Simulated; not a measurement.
A free-standing puckered monolayer of P at its r2SCAN geometry, run at 3 levels of theory. The cell comes from a prototype generator: it can be a known phase or a hypothetical one. Spin polarisation is off.

The r2SCAN input:
```yaml
crystal:
  lattice:
    - [4.6274954316, 0.0, 0.0]
    - [0.0, 3.2918635005, 0.0]
    - [0.0, 0.0, 27.8195791164]
  atoms:
    - { symbol: P, position: [0.09123793, 0.0, 0.3789328423] }
    - { symbol: P, position: [0.40876207, 0.5, 0.3789328423] }
    - { symbol: P, position: [0.59123793, 0.5, 0.3040393882] }
    - { symbol: P, position: [0.90876207, 0.0, 0.3040393882] }
  periodic: [true, true, false]
kpoints:
  mp_grid: { grid: [6, 8, 1] }
  band_path:
    path:
      - [0.0, 0.0, 0.0]
      - [0.5, 0.0, 0.0]
      - [0.5, 0.5, 0.0]
      - [0.0, 0.5, 0.0]
      - [0.0, -0.049479, 0.0]
    npoints: 1
hamiltonian:
  xc: r2scan
scf:
  occupations: { method: fixed }
  n_extra_bands: 5
output:
  forces: true
  stress: true
  eigenvalues: true
  write_density: true
  write_potential: true
  elf: true
  volumetric_format: npy
```

Main results, then, where recorded, the levels near the gap in eV from the Fermi energy (columns number the bands from 0), one row a point of the path (Γ, X, S, Y, Y–Γ (0.90)):
```
Crystal: 4 atoms, lattice volume = 423.778 Å³
Symmetry: 8 space group operations
Space group: Pmna (ITA 53)
```
```
Basis set: ecut = 500 eV, 10725 PW (Γ)
Bands: 15, of which v1, the nominal top of the filled ones, is band 10 counted from 1 (9 counted from 0)
k-points: 20 of 48
Free energy (F): -3036.519178 eV
Fermi energy:    -5.206603 eV
--- Forces (eV/Å), atoms counted from 1 ---
  atom   1  P       0.00040      0.00000      0.00203
  atom   2  P     -0.00040      0.00000      0.00203
  atom   3  P       0.00040      0.00000    -0.00203
  atom   4  P     -0.00040      0.00000    -0.00203
--- 2D stress c σ (N/m, compression-positive) ---
        0.043739       0.000000       0.000000
        0.000000      -0.007332       0.000000
        0.000000       0.000000       0.000000
  P = ½ c Tr σ = 0.0182 N/m
```
```tsv
band_7	band_8	band_9	band_10	band_11	band_12
-1.987	-1.704	0.000	1.091	1.806	2.893
-2.831	-1.428	-1.428	2.344	2.344	3.932
-4.724	-1.156	-1.156	2.582	2.582	4.054
-2.891	-2.032	-2.032	1.447	1.447	2.472
-2.192	-1.694	0.003	1.119	2.073	3.165
```

The r2SCAN gap is indirect, 1.088 eV (Y–Γ (0.90 of the way from Y) to Γ), below the direct gap of 1.091 eV at Γ. Least and direct gap differ so little that the kind isn't settled.

r2SCANh. Against the first input these blocks differ (the band path and keys that only write files left aside):
```yaml
kpoints:
  mp_grid: { grid: [4, 6, 1] }
hamiltonian:
  xc: r2scanh
```

```
Basis set: ecut = 500 eV, 10725 PW (Γ)
Bands: 15, of which v1, the nominal top of the filled ones, is band 10 counted from 1 (9 counted from 0)
k-points: 12 of 24
hybrid outer 1: dexx = +6.257e-4 eV, tail = 4.09e-7 eV
hybrid outer 2: dexx = +1.933e-9 eV, tail = 4.55e-9 eV, Δε = 1.90e-4 eV, ΔF = 1.98e-4 eV/Å
Free energy (F): -3036.114240 eV
Fermi energy:    -5.484213 eV
--- Forces (eV/Å), atoms counted from 1 ---
  atom   1  P       0.02378      0.00000    -0.09365
  atom   2  P     -0.02378      0.00000    -0.09365
  atom   3  P       0.02378      0.00000      0.09365
  atom   4  P     -0.02378      0.00000      0.09365
--- 2D stress c σ (N/m, compression-positive) ---
       -0.285810       0.000000       0.000000
        0.000000      -0.160870       0.000000
        0.000000       0.000000       0.000000
  P = ½ c Tr σ = -0.2233 N/m
```
```tsv
band_7	band_8	band_9	band_10	band_11	band_12
-2.031	-1.781	0.000	1.589	2.322	3.464
-2.904	-1.477	-1.477	2.876	2.876	4.549
-4.926	-1.213	-1.213	3.123	3.123	4.663
-3.009	-2.117	-2.117	1.961	1.961	2.989
-2.239	-1.771	0.002	1.619	2.595	3.740
```

r2SCANh gives an indirect gap of 1.587 eV, from Y–Γ (0.90 of the way from Y) to Γ; the least direct gap is 1.589 eV at Γ. Least and direct gap differ so little that the kind isn't settled. The mean stress, -0.2 N/m, is small, and the program warns that its thresholds are loose for a hybrid's stress.

PBE0. Against the first input these blocks differ (the band path and keys that only write files left aside):
```yaml
kpoints:
  mp_grid: { grid: [4, 6, 1] }
hamiltonian:
  xc: pbe0
```

```
Basis set: ecut = 420 eV, 8373 PW (Γ)
Bands: 15, of which v1, the nominal top of the filled ones, is band 10 counted from 1 (9 counted from 0)
k-points: 12 of 24
hybrid outer 1: dexx = +1.759e-2 eV, tail = 1.93e-5 eV
hybrid outer 2: dexx = +3.443e-6 eV, tail = 5.14e-9 eV, Δε = 2.37e-3 eV, ΔF = 1.21e-3 eV/Å
Free energy (F): -3025.136703 eV
Fermi energy:    -5.820334 eV
--- Forces (eV/Å), atoms counted from 1 ---
  atom   1  P     -0.03737      0.00000    -0.13760
  atom   2  P       0.03737      0.00000    -0.13760
  atom   3  P     -0.03737      0.00000      0.13760
  atom   4  P       0.03737      0.00000      0.13760
--- 2D stress c σ (N/m, compression-positive) ---
       -0.432190       0.000000       0.000000
        0.000000      -0.376189       0.000000
        0.000000       0.000000       0.000000
  P = ½ c Tr σ = -0.4042 N/m
```
```tsv
band_7	band_8	band_9	band_10	band_11	band_12
-2.035	-1.842	0.000	2.278	2.978	4.197
-2.916	-1.493	-1.493	3.538	3.538	5.244
-5.101	-1.245	-1.245	3.831	3.831	5.440
-3.073	-2.183	-2.183	2.630	2.630	3.633
-2.241	-1.830	0.001	2.309	3.255	4.473
```

The PBE0 gap is indirect, 2.278 eV (Y–Γ (0.90 of the way from Y) to Γ), below the direct gap of 2.278 eV at Γ. Least and direct gap differ so little that the kind isn't settled. The mean stress, -0.4 N/m, is small, and the program warns that its thresholds are loose for a hybrid's stress.

The hybrids run on coarser meshes, which limits their stresses and small splittings of levels.

Totals of different functionals can't be compared.

The meshes of the hybrids are coarse, so their gaps aren't converged to the digits shown.

For some runs the program warns that the potential is rough where the density is thin, which bears on empty states near the vacuum.

Wall time of the runs with 4 atoms in the input: PBE band structure, 4.2 s; r2SCAN single point, 8.6 s; PBE relaxation, 18 s; r2SCAN relaxation, 25 s; PBE0 single point, 2.8 min; r2SCANh single point, 3.8 min. They ran on 4 threads of Intel Xeon Platinum 8375C (Ice Lake). Launch command: `dft run input.yaml --threads 4 --pin off --max-ram 7372MiB --backend cpu --events-out ev --progress --plain --runs-dir out`. The times give a sense of scale, and aren't a controlled comparison. The hosts were shared, and the program was a development build.
